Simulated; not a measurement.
**SnPbO$_{2}$ (Pmma) at 2 levels of theory**

One geometry, relaxed with PBE; plane waves with PAW potentials, scalar-relativistic. No spin polarisation. Gaps are the least over mesh and band path; pressure is positive in compression.

```cif
data_structure
_symmetry_space_group_name_H-M 'Pmma'
_symmetry_Int_Tables_number 51
_cell_length_a 5.5894
_cell_length_b 5.5872
_cell_length_c 5.3980
_cell_angle_alpha 90.000
_cell_angle_beta 90.000
_cell_angle_gamma 90.000
_cell_volume 168.57
loop_
_atom_site_label
_atom_site_type_symbol
_atom_site_symmetry_multiplicity
_atom_site_Wyckoff_symbol
_atom_site_fract_x
_atom_site_fract_y
_atom_site_fract_z
_atom_site_occupancy
Sn1 Sn 2 e 0.75000 0.00000 0.79594 1
Pb1 Pb 2 f 0.75000 0.50000 0.23253 1
O1 O 4 g 0.50000 0.24120 0.00000 1
```

```json
{"level": "PBE", "cutoff (eV)": "420", "k mesh": "6×6×6", "gap (eV)": "0.98", "pressure (GPa)": "0.0"}
```

Task: What comes out on the same cell with r2SCAN?

Result:
```tsv
level	cutoff (eV)	k mesh	gap (eV)	pressure (GPa)
r2SCAN	500	6×6×6	1.23	-3.3
```

Spin-orbit coupling matters for the bands of heavy elements and is left out. The cell holds layers, chains or molecules and no dispersion correction was added, so their binding is poorly described.

It was reached by relaxing an invented guess, and it needn't be the stable form of this composition.

Wall times with 8 atoms in the input, where recorded: PBE cell relaxation (2 runs), 22 s to 5.2 min each; PBE single point, 3.8 min; r2SCAN single point, 5.6 min. They ran on one thread of Arm Neoverse V2. The times give a sense of scale, and aren't a controlled comparison. The hosts were shared, and the program was a development build.
